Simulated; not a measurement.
LuH2: single point, PBE (computed with an electronic-structure code, plane waves, PAW)

Launched as:

```bash
dft run input.yaml --threads 4 --pin off --max-ram 6144MiB --backend cpu --events-out ev --progress --plain --runs-dir out
```

The input:

```yaml
crystal:
  lattice:
    - [0.0, 2.5165015071, 2.5165015071]
    - [2.5165015071, 0.0, 2.5165015071]
    - [2.5165015071, 2.5165015071, 0.0]
  atoms:
    - { symbol: Lu, position: [0.0, 0.0, 0.0] }
    - { symbol: H, position: [0.25, 0.25, 0.25] }
    - { symbol: H, position: [0.75, 0.75, 0.75] }
basis:
  ecutwfc: 420
  ecutrho_ratio: 4
kpoints:
  mp_grid: { grid: [4, 4, 4] }
hamiltonian:
  xc: pbe
scf:
  occupations: { method: gaussian, width: 0.05 }
  n_extra_bands: 20
output:
  forces: true
  stress: true
  eigenvalues: true
  populations: true
  hubbard: { sites: [{ species: Lu, l: f }] }
  dos: { projected: true, de: 0.02 }
  write_density: true
  write_potential: true
  elf: true
  volumetric_format: npy
```

**Question.** What does this run give?

**Answer.** gap on the mesh zero (metallic on this mesh); pressure -0.7 GPa.

Output (shortened):

```
Lu: projections on atomic orbitals take those of the free atom [Kr 4d10] 4f14 5s2 5p6 5d1 6s2, of charge +0.00 (hamiltonian.pseudopotentials.projection_atoms); the dataset's partial waves leave at most 5.1e-5 of an orbital's norm unspanned inside its sphere
scf.n_extra_bands = 20 over 14 filled bands (N_el = 27.0): the run solves 34 bands
Engine: dft, aarch64-unknown-linux-gnu
Crystal: 3 atoms, lattice volume = 31.873 Å³
Basis set: ecut = 420 eV, 609 PW (Γ), exchange–correlation on 48×48×48 points (8 copies of the dense FFT grid, shifted against one another)
Bands: 34, of which v1, the nominal top of the filled ones, is band 14 counted from 1 (13 counted from 0)
Symmetry: 48 space group operations
[…]
  greatest PAW one-centre occupation: 0.998 electrons in one spin orbital (limit 2), on the Lu atom at site 0 (counted from 0), in its partial waves of l = 0
SCF converged after 6 iterations
Free energy (F): -14766.107661 eV
Harris-Foulkes:  -14766.107661 eV  (|F-HF|=1.26e-9)
Internal energy: -14766.105299 eV  (E = F + TS)
E sigma→0 (E₀):  -14766.106480 eV
Entropy (-TS):   -0.002362 eV (-0.787 meV/atom)
Fermi energy:    12.837373 eV
--- Forces (eV/Å), atoms counted from 1 ---
  atom   1  Lu    -0.00000000     0.00000000     0.00000000
  atom   2  H      0.00000000     0.00000000     0.00000000
  atom   3  H      0.00000000     0.00000000    -0.00000000
--- Stress (GPa, compression-positive) ---
       -0.655472      -0.000000      -0.000000
        0.000000      -0.655472       0.000000
       -0.000000       0.000000      -0.655472
  P = ⅓ Tr σ = -0.6555 GPa (-6.555 kbar)
--- Löwdin populations: 3 sites ---
  site symbol       q [e]
     0     Lu     24.6461
     1      H      1.1635
     2      H      1.1635
  spilling = 0.000993 (of n_electrons = 27.000000)
--- Occupation matrices: 1 shell (Löwdin-built; ε = 2.00e-2, provisional) ---
  Lu0 f_4F: site group Oh (m-3m)
  Lu0 f_4F -      Tr n = 6.9943  λ = 0.999 0.999 0.999 0.999 0.999 0.999 0.999  [7× z3 0.14 (T1u 0.43) T1u(0.43)]
  Tr n, λ and their labels are of the run-group-symmetrised matrices; stabiliser: 96 of 96 elements of G0×{1,Θ} (closed), max defect 5.7e-15 at τ = 4.2e-3
```

Time: 0.58 s on 4 threads of Arm Neoverse V1, on a shared host, peak memory 0.28 GiB.

Caveats: spin–orbit coupling is left out.
